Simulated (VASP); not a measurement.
Crystal: GePd.

```
CELL_PARAMETERS angstrom
3.17167 0.00000 0.00000
0.00000 3.17167 0.00000
0.00000 0.00000 3.17167
ATOMIC_POSITIONS crystal
Ge 0.00000 0.00000 0.00000
Pd 0.50000 0.50000 0.50000
```

The cell was built by a generator and needn't be a form met in nature.

Base run:

| Quantity | Value |
| --- | --- |
| Program | VASP 6.6.1 |
| Functional | PBE |
| Potentials or basis | VASP PAW PBE potentials, release 64 (Ge_d, Pd) |
| Cutoff | 520 eV |
| k mesh | 8 × 8 × 8 |
| Occupations | fermi-dirac, width 0.05 eV |
| Spin | no spin polarisation |
| Hubbard terms | Pd d U = 8 eV |

Its results: band gap on the k mesh none (metal or under the smearing width); pressure -8.9 GPa.

**Question.** The run is repeated on the same cell with these changes: hubbard terms from Pd d U = 8 eV to Pd d U = 5 eV. What comes out?

**Answer.** Band gap on the k mesh none (metal or under the smearing width); pressure -4.5 GPa.

Caveats: U without spin polarisation on a metal has little footing; the U is typed as a test and isn't derived for this compound.

Of two timed runs behind this (PBE+U single point; inputs of 2 atoms), the shorter took 6.7 s of wall time and the longer 7 s, on one MPI rank of Intel Xeon Platinum 8488C (Sapphire Rapids). Launch command: `mpirun -np 1 vasp_std > vasp.out`. The hosts were shared, so the times are rough.
